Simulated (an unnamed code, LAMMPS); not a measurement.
# Amorphous Al2O3 at 2.75 g/cm^3 (90 atoms): where an added charge goes, part 2 of 4

Aim: add and remove one electron in amorphous Al2O3 at 2.75 g/cm^3 (90 atoms), with atoms held and relaxed, and read trapping energy and localisation.

unnamed code; Kohn-Sham DFT, PBE, PAW (set soft_2), plane waves.

The cell: 36 Al and 54 O. The quench rate of 50 K/ps far exceeds what a furnace or splat quench reaches. The network of bonds at the start is that of the classical potential that made the cell. The Brillouin zone is sampled at Γ only, in a cell whose shortest periodic width is 10 Å.

So far. Step 2 (Single point at the start): The r.m.s. force at the start is 0.35 eV/Å. Step 3 (Relaxation): The relaxation converged after 5 steps, 1.56 eV below its start, with a largest force component of 0.031 eV/Å.

### Step 4. Single point at the relaxed geometry

One more single point at the end of the walk gives the fuller output and checks the residual forces.

Contents of input.yaml:

```yaml
crystal:
  lattice:
    - [10.3547, 0.0, 0.0]
    - [0.0, 10.3547, 0.0]
    - [0.0, 0.0, 10.3547]
  atoms:
    - { symbol: Al, position: [0.95838, 0.78869, 0.24048] }
    - { symbol: Al, position: [0.36751, 0.17846, 0.20887] }
    - { symbol: Al, position: [0.60804, 0.10217, 0.32382] }
    - { symbol: Al, position: [0.64778, 0.14949, 0.63022] }
    - { symbol: Al, position: [0.52522, 0.83302, 0.38998] }
    - { symbol: Al, position: [0.23905, 0.15153, 0.79125] }
    [... 78 atom lines left out ...]
    - { symbol: O, position: [0.45814, 0.50135, 0.94805] }
    - { symbol: O, position: [0.2129, 0.09574, 0.20485] }
    - { symbol: O, position: [0.51694, 0.25451, 0.6112] }
    - { symbol: O, position: [0.71676, 0.19493, 0.223] }
    - { symbol: O, position: [0.59115, 0.51574, 0.19363] }
    - { symbol: O, position: [0.2942, 0.60511, 0.12932] }
kpoints:
  mp_grid: { grid: [1, 1, 1] }
hamiltonian:
  xc: pbe
scf:
  occupations: { method: fixed }
output:
  forces: true
  stress: true
  populations: true
  dos:
    method: { smearing: { sigma: 0.1 } }
    de: 0.1
    projected: { site_lists: { Al: [Al], O: [O] } }
  eigenvalues: true
  write_density: true
  write_potential: true
  volumetric_format: npy
  elf: true
```

Run with:

```console
$ dft run input.yaml --threads 4 --pin off --max-ram 8192MiB --backend cpu --events-out ev --progress --plain --runs-dir out
```

Numbers of over 12 decimals in the logs are rounded to 6 here.

The log of the run:

```text
[...]
Crystal: 90 atoms, lattice volume = 1110.229 Å³
Basis set: ecut = 420 eV, 21823 PW (Γ), exchange–correlation on 144×144×144 points (8 copies of the dense FFT grid, shifted against one another)
Bands: 306, of which v1, the nominal top of the filled ones, is band 216 counted from 1 (215 counted from 0)
Symmetry: 1 space group operations
[...]
k-points: 1
[...]
SCF iter   1: F=—  HF=-50114.504424 eV  |F-HF|=—  |Δ(HF+E_count)|=         —  Δρ=2.22e-3  dr2=7.28e-2  ethr=1.77e-3  ⟨swp⟩=5.0  Hψ=1108  notcnv=0  defer=86
[...]
SCF iter   9: F=-50114.505925 eV  HF=-50114.505925 eV  |F-HF|=3.71e-9  |Δ(HF+E_count)|=   5.99e-8  Δρ=1.43e-6  dr2=2.10e-8  ethr=2.31e-11  ⟨swp⟩=20.0  Hψ=2686  notcnv=0
SCF 1 converged in 9 iterations: F = -50114.505925 eV  dr2 = 2.10e-8
[...]
SCF converged after 9 iterations
Free energy (F): -50114.505925 eV
[...]
Internal energy: -50114.505925 eV  (E = F + TS)
E sigma→0 (E₀):  -50114.505925 eV
Fermi energy:    3.974561 eV
[...]
--- Forces (eV/Å), atoms counted from 1 ---
  atom   1  Al    -0.00662169    -0.02169893    -0.00120903
  atom   2  Al    -0.00693495     0.00770566     0.00497019
  atom   3  Al     0.00473376     0.00518789    -0.00063990
  atom   4  Al     0.01011711     0.00280953    -0.00764126
  atom   5  Al     0.00411264    -0.01340253    -0.00278547
  atom   6  Al    -0.00682333     0.01446238     0.00413522
  atom   7  Al    -0.01982535     0.00312706    -0.00713509
  atom   8  Al    -0.01292572    -0.00147925     0.01137941
  atom   9  Al    -0.00379875     0.00219218     0.00605534
  atom  10  Al     0.00111209     0.00484655     0.00326093
  atom  11  Al    -0.00123602     0.00749232     0.00196793
  atom  12  Al     0.00876886    -0.01748978    -0.01291456
  atom  13  Al     0.01256963     0.00193707    -0.00427139
  atom  14  Al    -0.00064624    -0.00925114     0.01766053
[...]
atom  89  O      0.00680118     0.01400694    -0.03162534
  atom  90  O     -0.00739267     0.00531017    -0.00101652
  max |Σ_I F_I| component: 1.18e-4 eV/Å
--- Stress (GPa, compression-positive) ---
       -3.642688       0.074776       1.264853
        0.074777      -3.238624       1.333465
        1.264860       1.333467      -2.875944
  P = ⅓ Tr σ = -3.2524 GPa (-32.524 kbar)
--- Band table (eV) ---
[...]
--- Löwdin populations: 90 sites ---
  site symbol       q [e]
     0     Al      1.6822
     1     Al      1.6248
     2     Al      1.6281
[...]
89      O      6.8362
  spilling = 0.008387 (of n_electrons = 432.000000)
```

Run time: 14 s. Hardware: 4 threads of Arm Neoverse V1, shared host; peak memory 1.2 GiB.

Read from the output:

```
free energy                                      : -50114.5059 eV
free energy per atom                             : -556.8278 eV/atom
SCF cycles                                       : 9
pressure                                         : -3.252 GPa
r.m.s. force component                           : 0.00777 eV/Å
longest force                                    : 0.03525 eV/Å
Fermi energy                                     : 3.975 eV
gap (highest filled to lowest empty level) : 3.281 eV
spilling of the projection                       : 0.008387
```

Löwdin charges by element and coordination (they lack the spilled electrons, 0.040 e an atom on average):

```tsv
element	coordination	atoms	mean charge (e)	spread	least	most
Al	all	36	1.36	0.0201	1.32	1.41
Al	4	29	1.37	0.0131	1.34	1.41
Al	5	7	1.33	0.0155	1.32	1.36
O	all	54	-0.842	0.0154	-0.882	-0.820
O	2	11	-0.867	0.0091	-0.882	-0.852
O	3	43	-0.836	0.009	-0.859	-0.820
```

States in the cell by windows of 1 eV, zero at the Fermi level; the larger projections on atomic orbitals stand beside the total:

```tsv
from (eV)	to (eV)	total	O p	Al p
-14	-7	0.0	0.0	0.0
-7	-6	20.9	15.6	1.3
-6	-5	37.1	28.3	3.3
-5	-4	47.1	37.8	6.2
-4	-3	57.9	49.4	6.2
-3	-2	61.7	56.0	4.0
-2	-1	55.9	52.8	1.8
-1	0	42.3	40.2	1.2
0	1	1.1	1.0	0.0
1	3	0.0	0.0	0.0
3	4	2.0	0.0	0.1
4	5	0.1	0.0	0.0
```

With fixed occupations the program's Fermi level is the highest filled level; weight inside the gap is the broadening of levels at its edges.

Between -19 and -14 eV lie 108 more states.

The levels nearest the highest filled one (over half full), pooled over k-points and spins:

```tsv
level less the highest filled one (eV)	occupation
-0.279	2
-0.229	2
-0.185	2
-0.141	2
-0.0646	2
0	2
3.28	0
5.14	0
5.33	0
5.40	0
5.53	0
5.62	0
```

ELF in the ab plane at fractional z = 0.372, with atoms of Al and O within 0.2 Å of it. It is the smooth field of the valence electrons, not physical close to the nuclei.

Ten even steps from '0' (0.01) to '9' (0.84), each cell a mean:
```
00136888620000013442001476310
00012577510000024663004899862
01221234212221003652016976983
03676200157764000110016987983
14799400499997101343114898741
03789500599998216998631343110
11356410367874138999961024665
51011000012210027999851279999
82001110000111015898621389669
82136764113677521344200279899
31489998316999960000221026897
00599578427968981003664101330
00499788417999971027886300000
00268987314788631136776300121
21013442101343200024553100122
11000000000000000001111001122
00000221000000000000000000111
00013676300244310000000000000
31026887302699862000000002455
85127886204998984112110004899
98303553116966994014431016987
99300011015999982026653127987
87100232102577530014543115899
43115887510111001211111111345
```
Columns run along a (10.4 Å), rows up along b (10.4 Å). Atoms in or near the plane, at fractional coordinates: Al at (0.53, 0.83), Al at (0.13, 0.08), Al at (0.60, 0.53), Al at (0.01, 0.49), O at (0.19, 0.50), O at (0.92, 0.63), O at (0.96, 0.11), O at (0.44, 0.14), O at (0.86, 0.87).

Electrostatic potential energy in the ab plane at fractional z = 0.372, with atoms of Al and O within 0.2 Å of it. With pseudopotentials it is smooth inside the atoms' cores, unlike the true potential.

Ten even steps from '_' (-32 eV) to '@' (10 eV), each cell a mean:
```
@@%%%%%%%%%%##%%@@@@@@@@@@@@@@%%%%%%@@@@@@@@@@%%####%%%%@@
@@@@@@@@@@%%%%%%@@@@@@@@@@%%##**##%%%%@@@@@@@@%%====##@@@@
@@@@@@@@@@%%####%%%%@@@@%%**++++++**%%@@@@@@@@++____::%%@@
@@@@@@@@%%++++++++##%%%%##++++##++++##@@@@@@@@++____--%%@@
@@@@@@%%##++****++****++**++++**++++##@@@@@@%%%%++++##@@@@
@@@@@@@@##++++++++##++==####++++++****##%%%%##****%%%%@@@@
@@@@@@@@%%##****##%%@@@@@@@@%%%%%%==__::##%%**++**##%%%%@@
@@@@@@@@@@@@%%%%%%@@@@@@@@@@@@@@%%++..--##%%##**##++::::**
@@@@@@@@@@@@@@@@@@@@@@@@@@@@@@%%%%##**##%%%%%%%%%%--____--
##%%%%@@@@@@@@@@@@@@@@@@@@@@%%##++++++**%%@@@@@@@@**::..++
++++**%%**--==%%%%%%%%++::--##++++##**++##@@@@@@@@@@%%**++
##**++**..____==%%%%##..____==++++##**++##@@@@@@@@@@%%++++
##**++**::__..**%%%%%%++..--####++++++**%%@@@@@@@@@@%%++++
++++**%%%%##%%@@@@%%@@@@@@@@@@%%%%####%%@@@@@@@@@@@@%%##++
####%%@@@@@@@@@@@@@@@@@@@@@@@@@@@@@@@@@@@@@@@@@@@@@@@@@@%%
@@@@@@@@@@@@@@@@@@@@@@@@@@@@@@@@@@@@@@@@@@@@@@@@@@@@@@@@@@
@@@@@@@@@@@@@@@@@@@@@@@@@@@@@@@@@@@@@@@@@@@@@@@@@@@@@@@@@@
@@@@@@@@@@@@@@@@@@@@@@@@@@@@@@@@@@@@@@@@@@@@@@@@@@%%@@@@@@
@@@@@@@@@@@@@@@@@@@@@@@@%%%%@@@@%%%%%%@@@@@@@@@@@@%%@@@@@@
%%%%%%######%%@@@@@@@@**....++%%##****##%%@@@@@@@@@@%%****
--##++++++++##%%@@@@%%--____::##++====++##@@@@@@@@%%==____
::**++**##++**%%%%%%%%**--::++**++++++++##%%@@%%%%%%==____
##**==****++**%%%%%%%%@@%%%%%%##++++++**%%%%%%##****##++++
%%##**++++**##%%@@@@@@@@@@@@@@%%%%####%%%%@@%%##****##%%%%
```
Columns run along a (10.4 Å; values clipped at the 3rd and 97th percentile), rows up along b (10.4 Å). Atoms in or near the plane, at fractional coordinates: Al at (0.53, 0.83), Al at (0.13, 0.08), Al at (0.60, 0.53), Al at (0.01, 0.49), O at (0.19, 0.50), O at (0.92, 0.63), O at (0.96, 0.11), O at (0.44, 0.14), O at (0.86, 0.87).

The highest filled and lowest empty levels differ by 3.28 eV (at Γ alone); a semilocal functional tends to put such gaps too low. In a disordered cell it changes from sample to sample, and tail or defect levels can set it. Mean Löwdin charges: Al +1.36, O -0.84 e (they miss 0.84 % of the electrons, so they add up to more than the cell's charge).

### Step 5. An extra electron, atoms held

The electron count changes by one with the atoms held: a vertical process, on a uniform background, with spin and a narrow Fermi–Dirac smearing. Its energy against the neutral cell hangs on the program's zero of potential.

Contents of input.yaml:

```yaml
crystal:
  lattice:
    - [10.3547, 0.0, 0.0]
    - [0.0, 10.3547, 0.0]
    - [0.0, 0.0, 10.3547]
  atoms:
    [... the 90 atom lines of step 4 ...]
total_charge: -1
kpoints:
  mp_grid: { grid: [1, 1, 1] }
hamiltonian:
  xc: pbe
scf:
  occupations: { method: fermi_dirac, width: 0.01 }
  lower_state_search: "off"
output:
  forces: true
  stress: true
  populations: true
  dos:
    method: { smearing: { sigma: 0.08 } }
    de: 0.1
    projected: { site_lists: { Al: [Al], O: [O] } }
  eigenvalues: true
  write_density: true
  write_potential: true
  volumetric_format: npy
magnetization:
  spin_polarized: true
  initial_magnetization: 1
```

The log of the run:

```text
[...]
Crystal: 90 atoms, lattice volume = 1110.229 Å³
Basis set: ecut = 420 eV, 21823 PW (Γ), exchange–correlation on 144×144×144 points (8 copies of the dense FFT grid, shifted against one another)
Bands: 307, of which v1, the nominal top of the filled ones, is band 217 counted from 1 (216 counted from 0)
Symmetry: 1 space group operations
[...]
k-points: 1
[...]
Starting moments: Σ|m| = 1 μB on 90 of 90 sites
[...]
SCF iter   1: F=—  HF=-50151.956255 eV  |F-HF|=—  |Δ(HF+E_count)|=         —  Δρ=5.84e-2 (↑5.76e-2 ↓5.84e-2)  dr2=1.62e2  dr2_m=3.01e-3  M=1.000 μB ∫|m|=1.002 μB  β_m=1.00  ethr=3.10e-3  ⟨swp⟩=6.0  Hψ=2634  notcnv=0  defer=46
[...]
spin=Collinear: Resta preconditioning applied to the charge; magnetization (m = ρ↑ − ρ↓) channel mixes plain (no charge-response kernel on spin).
SCF iter   2: F=—  HF=-50114.924824 eV  |F-HF|=—  |Δ(HF+E_count)|=         —  Δρ=2.54e-2 (↑2.53e-2 ↓2.54e-2)  dr2=3.39e1  dr2_m=2.11e-4  M=0.806 μB ∫|m|=0.837 μB  β_m=0.30  ethr=3.10e-3  ⟨swp⟩=2.0  Hψ=1154  notcnv=0  defer=168
[...]
SCF iter   8: F=—  HF=-50107.281911 eV  |F-HF|=—  |Δ(HF+E_count)|=   5.71e-3  Δρ=1.46e-4 (↑1.41e-4 ↓1.46e-4)  dr2=8.99e-4  dr2_m=1.87e-5  M=0.811 μB ∫|m|=0.843 μB  β_m=0.30  ethr=9.09e-7  ⟨swp⟩=2.5  Hψ=790  notcnv=0  defer=168
[...]
spin-set hold released at iteration 8 (site moments contracting): the magnetisation degrees of freedom join the quasi-Newton model from the next iteration; the mixer history was flushed
SCF iter   9: F=—  HF=-50107.282222 eV  |F-HF|=—  |Δ(HF+E_count)|=   3.11e-4  Δρ=1.06e-4 (↑1.06e-4 ↓1.06e-4)  dr2=5.42e-4  dr2_m=1.17e-5  M=0.818 μB ∫|m|=0.851 μB  β_m=0.65  ethr=2.08e-7  ⟨swp⟩=1.5  Hψ=447  notcnv=0  defer=168
[...]
SCF iter  14: F=-50107.284995 eV  HF=-50107.284995 eV  |F-HF|=3.90e-8  |Δ(HF+E_count)|=   1.43e-7  Δρ=1.69e-6 (↑1.69e-6 ↓1.60e-6)  dr2=9.62e-8  dr2_m=1.85e-10  M=0.852 μB ∫|m|=0.890 μB  ethr=2.31e-11  ⟨swp⟩=20.0  Hψ=5115  notcnv=0
SCF 1 converged in 14 iterations: F = -50107.284995 eV  dr2 = 9.62e-8
[...]
SCF converged after 14 iterations
Magnetization: 0.8520 μB (216.9260 up, 216.0740 down)
Absolute magnetization: 0.8920 μB (∫|ρ↑−ρ↓|, with the PAW one-centre terms)
[...]
Per-site moments (μB) at R_I (Å): [(0.00167934, 0.708844), (0.001448, 0.712962), (0.0017791, 0.734512), (0.00115195, 0.720253), (0.00153431, 0.731270), [...]
Free energy (F): -50107.284995 eV
[...]
Internal energy: -50107.279717 eV  (E = F + TS)
E sigma→0 (E₀):  -50107.282356 eV
Entropy (-TS):   -0.005278 eV (-0.059 meV/atom)
Fermi energy:    7.217104 eV
[...]
Σ components = -50107.284995   (vs F -50107.284995, Δ=0.00e0)
--- Forces (eV/Å), atoms counted from 1 ---
  atom   1  Al     0.01617746     0.00624090    -0.00603866
  atom   2  Al    -0.03168872     0.04838620    -0.06784560
  atom   3  Al    -0.00735767     0.06882847    -0.01633027
  atom   4  Al    -0.00748870     0.04694402    -0.01070371
[...]
atom  90  O     -0.00640793     0.03930079     0.01731262
  max |Σ_I F_I| component: 1.56e-4 eV/Å
--- Stress (GPa, compression-positive) ---
       -3.325930       0.066758       1.227719
        0.066758      -2.992132       1.266931
        1.227726       1.266933      -2.592653
  P = ⅓ Tr σ = -2.9702 GPa (-29.702 kbar)
--- Band table (eV) ---
[...]
--- Löwdin populations: 90 sites ---
  site symbol       q [e]    m [muB]
     0     Al      1.7009     0.0152
     1     Al      1.6467     0.0190
     2     Al      1.6495     0.0176
[...]
89      O      6.8389     0.0026
  spilling = 0.008458 (of n_electrons = 433.000000)
```

Elapsed: 32 s, on 4 threads; peak memory 2 GiB; 2.1 min of CPU time.

An extra electron, atoms held: the energy stands 7.22 eV above that of the reference, with a moment of 0.85 μB.

The levels nearest the highest filled one (over half full), pooled over k-points and spins:

```tsv
level less the highest filled one (eV)	occupation
-3.32	1
-3.27	1
-3.26	1
0	0.926
0.0505	0.074
1.87	0
1.93	0
2.05	0
```

Spin density in the ab plane at fractional z = 0.372, with atoms of Al and O within 0.2 Å of it.

Values in units of 1e-3 e/Å³, 13 rows by 16 columns, each cell a mean:
```
 2.1  2.5  0.9  0.0  0.1  0.6  0.7  0.7  0.6  0.4  0.4  0.6  0.5  0.4  0.2  0.8
 0.7  0.5  0.1  0.0  0.3  0.4  0.3  0.5  0.5  0.7  0.8  0.6  0.1  3.1  2.1  0.2
 0.2  0.0  0.0  0.3  0.4  0.0  0.2  0.2  0.5  0.4  0.3  0.5  0.4  0.1  0.1  0.2
 0.2  0.3  0.7  1.4  1.3  0.3  0.0  0.5  0.7  0.1  0.5  0.1  0.9  0.4  0.1  0.1
 0.1  0.6  0.7  1.0  1.3  1.0  0.4  0.4  0.6  0.1 -0.1  0.5  1.1  0.2  3.8  2.3
 0.6  0.6  0.1  0.3  0.4  0.4  0.6  0.5  0.3  0.5  0.6  1.0  0.7  0.2  0.7  0.4
 0.4  0.2  2.1  3.5  0.0  0.1  2.1  1.7  0.3  0.9  0.6  0.2  0.1  0.4  0.6  0.5
 0.5  0.7  0.2  0.1  0.6  0.9  0.4  0.2  0.9  1.5  1.0  0.2  0.2  0.6  0.7  0.5
 0.7  1.1  0.8  0.6  0.9  1.1  0.8  0.7  0.9  1.1  0.9  0.7  1.0  1.5  1.2  0.6
 0.9  1.1  0.6  0.2  0.5  0.7  0.4  0.3  0.8  1.3  1.2  1.0  1.6  2.5  2.1  1.0
 0.3  1.1  0.5  0.0  0.3  0.3  1.2  2.8  0.3  1.7  1.3  0.6  1.1  1.9  0.6  0.5
 0.9  0.7  0.6  0.3  0.7  0.5  0.8  2.9  0.1  0.7  0.3  0.1  0.8  1.1  0.3  6.3
 1.6  3.1  1.0  0.1  0.4  0.9  0.5  0.2  0.5  0.7  0.4  0.5  1.1  1.1  0.2  0.2
```
Columns run along a (10.4 Å), rows up along b (10.4 Å). Atoms in or near the plane, at fractional coordinates: Al at (0.53, 0.83), Al at (0.13, 0.08), Al at (0.60, 0.53), Al at (0.01, 0.49), O at (0.19, 0.50), O at (0.92, 0.63), O at (0.96, 0.11), O at (0.44, 0.14), O at (0.86, 0.87).

### Step 6. An extra electron, atoms relaxed

The atoms now respond to the charge; the energy gained comes from screening by the atoms, from trapping if the charge localises, and from any strain left in the reference.

input.yaml, the sections that differ from step 5:

```yaml
output:
  forces: true
relax:
  f_tol: 0.05
  max_steps: 90
# crystal, total_charge, kpoints, hamiltonian, scf, magnetization: as in step 5
```

The log of the run:

```text
[...]
Crystal: 90 atoms, lattice volume = 1110.229 Å³
Basis set: ecut = 420 eV, 21823 PW (Γ), exchange–correlation on 144×144×144 points (8 copies of the dense FFT grid, shifted against one another)
Bands: 307, of which v1, the nominal top of the filled ones, is band 217 counted from 1 (216 counted from 0)
Symmetry: 1 space group operations
[...]
k-points: 1
[...]
Starting moments: Σ|m| = 1 μB on 90 of 90 sites
[...]
SCF iter   1: F=—  HF=-50151.956254 eV  |F-HF|=—  |Δ(HF+E_count)|=         —  Δρ=5.84e-2 (↑5.76e-2 ↓5.84e-2)  dr2=1.62e2  dr2_m=3.01e-3  M=1.000 μB ∫|m|=1.002 μB  β_m=1.00  ethr=3.10e-3  ⟨swp⟩=6.0  Hψ=2634  notcnv=0  defer=46
[...]
SCF iter   2: F=—  HF=-50114.924826 eV  |F-HF|=—  |Δ(HF+E_count)|=         —  Δρ=2.54e-2 (↑2.53e-2 ↓2.54e-2)  dr2=3.39e1  dr2_m=2.11e-4  M=0.806 μB ∫|m|=0.837 μB  β_m=0.30  ethr=3.10e-3  ⟨swp⟩=2.0  Hψ=1154  notcnv=0  defer=168
[...]
SCF iter   8: F=—  HF=-50107.283862 eV  |F-HF|=—  |Δ(HF+E_count)|=   5.71e-3  Δρ=1.46e-4 (↑1.42e-4 ↓1.46e-4)  dr2=9.04e-4  dr2_m=1.86e-5  M=0.811 μB ∫|m|=0.843 μB  β_m=0.30  ethr=9.08e-7  ⟨swp⟩=2.0  Hψ=866  notcnv=0  defer=168
[...]
SCF iter  11: F=-50107.284987 eV  HF=-50107.284987 eV  |F-HF|=4.55e-8  |Δ(HF+E_count)|=   6.07e-5  Δρ=2.01e-5 (↑2.01e-5 ↓1.95e-5)  dr2=1.41e-5  dr2_m=1.65e-7  M=0.849 μB ∫|m|=0.886 μB  ethr=8.11e-9  ⟨swp⟩=3.5  Hψ=1382  notcnv=0
SCF 1 converged in 11 iterations: F = -50107.284987 eV  dr2 = 1.41e-5
[...]
relax step   1: F+E_penalty+E_count = -50107.28498734 eV  Δ(F+E_penalty+E_count) = +0.000e0 eV  max|allowed force component| = 1.387e-1 eV/Å  Δτ_max = 0.0000 Å  (11 SCF iters, dr2 threshold 6.25e-5 eV, accepted)
[...]
relax step   2: F+E_penalty+E_count = -50107.29061307 eV  Δ(F+E_penalty+E_count) = -5.626e-3 eV  max|allowed force component| = 7.290e-2 eV/Å  Δτ_max = 0.0059 Å  (7 SCF iters, accepted)
[...]
relax step   3: F+E_penalty+E_count = -50107.29331700 eV  Δ(F+E_penalty+E_count) = -2.704e-3 eV  max|allowed force component| = 1.498e-2 eV/Å  Δτ_max = 0.0065 Å  (8 SCF iters, accepted)
SCF converged after 8 iterations
Magnetization: 0.8676 μB (216.9338 up, 216.0662 down)
Absolute magnetization: 0.9096 μB (∫|ρ↑−ρ↓|, with the PAW one-centre terms)
[...]
Per-site moments (μB) at R_I (Å): [(0.00166353, 0.709408), (0.00148858, 0.713538), (0.00180984, 0.735218), (0.0011631, 0.720755), (0.00154371, 0.731112), [...]
Free energy (F): -50107.293317 eV
[...]
Internal energy: -50107.288442 eV  (E = F + TS)
E sigma→0 (E₀):  -50107.290879 eV
Entropy (-TS):   -0.004875 eV (-0.054 meV/atom)
Fermi energy:    7.202192 eV
[...]
Σ components = -50107.293317   (vs F -50107.293317, Δ=0.00e0)
--- Forces (eV/Å), atoms counted from 1 ---
  atom   1  Al     0.00988555    -0.00619749    -0.01393648
  atom   2  Al    -0.00080412     0.00007540     0.00737583
  atom   3  Al     0.00413999    -0.00779599     0.00886786
  atom   4  Al     0.00501166    -0.00263001    -0.00182160
[...]
atom  90  O     -0.00007251     0.00089106     0.00736586
  max |Σ_I F_I| component: 9.00e-5 eV/Å
--- Relaxed structure (3 steps of the walk, 3 accepted, 0 SCFs on fresh bases) ---
  F+E_penalty+E_count = -50107.29331700 eV   max|allowed force component| = 1.498e-2 eV/Å
  atoms:
    - { symbol: Al, position: [0.958572, 0.788902, 0.240299] }
    - { symbol: Al, position: [0.367256, 0.178116, 0.208337] }
    - { symbol: Al, position: [0.607911, 0.102467, 0.323711] }
    - { symbol: Al, position: [0.647894, 0.149529, 0.630276] }
[...]
- { symbol: O, position: [0.294035, 0.605323, 0.129747] }
```

Run time: 45 s. Hardware: 4 threads; peak memory 1.9 GiB.

The relaxation converged after 3 steps, 0.00833 eV below its start, with a largest force component of 0.015 eV/Å.

An extra electron, atoms relaxed: the energy stands 7.21 eV above that of the reference, with a moment of 0.87 μB.

(Part 2 of 4 ends here.)

[Logs are printed without paths, hosts, clocks, repeated set-up lines and the standing remarks that a program may print on its own settings, such as how far it seeks lower states.]

[Hosts, paths, dates, database ids (printed as entryN), source tags and the programs' standing remarks are cut or masked in the printed files.]
